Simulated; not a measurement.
## Property card for TmH3

These are results of DFT PBE, scalar-relativistic, plane waves, PAW, and for the lanthanide a 4f-in-core norm-conserving potential, not measurements.

Plane waves to 690 eV, a k mesh through Γ of 10×10×10 on the computed 8-atom cell and Gaussian smearing (0.02 eV); no spin polarisation.

The structure is relaxed at this level of theory with its symmetry kept, and needn't be the ground state of this composition.

```yaml
crystal:
  lattice:
    - [4.03884, 0.00000, 0.00000]
    - [0.00000, 4.03884, 0.00000]
    - [0.00000, 0.00000, 4.03884]
  atoms:
    - { symbol: Tm, position: [0.00000, 0.00000, 0.00000] }
    - { symbol: Tm, position: [0.50000, 0.50000, 0.50000] }
    - { symbol: H, position: [0.25000, 0.00000, 0.50000] }
    - { symbol: H, position: [0.50000, 0.75000, 0.00000] }
    - { symbol: H, position: [0.75000, 0.00000, 0.50000] }
    - { symbol: H, position: [0.50000, 0.25000, 0.00000] }
    - { symbol: H, position: [0.00000, 0.50000, 0.75000] }
    - { symbol: H, position: [0.00000, 0.50000, 0.25000] }
```

```json
{"Space group": "Pm-3n (No. 223)", "Volume per atom": "8.24 Å³", "Kohn–Sham band gap": "0.49 eV, indirect from (0.000, 0.000, 0.000) to (0.000, 0.500, 0.500)", "Electron masses at the edge by direction of the standard setting (m_e; one valley, along these axes only; no spin-orbit coupling)": "x: 0.044; y: 0.98; z: 0.98", "Hole masses at the edge by direction of the standard setting (m_e; one valley, along these axes only; no spin-orbit coupling)": "x: 0.37, 0.37, 0.27; y: 0.37, 0.37, 0.27; z: 0.37, 0.37, 0.27"}
```

Spin-orbit coupling is left out, which matters for the bands of heavy elements.

The cell was found from a structure generator's guess, not taken from experiment. Kohn–Sham gaps at this level usually fall short of measured ones.

The lanthanide is trivalent by construction, without f bands, f moments or other valences.

Wall time of the runs with 8 atoms in the input, where recorded: PBE cell relaxation, 68 s; PBE single point, 70 s. They ran on one thread of Intel Xeon at 2.5 GHz (Skylake/Cascade Lake). Launch command: `dft run input.yaml --threads 1 --pin off --max-ram 2560MiB --backend cpu --events-out ev --progress --plain --runs-dir out`. The times give a sense of scale, and aren't a controlled comparison. The hosts were shared with other jobs. The program was a development build.
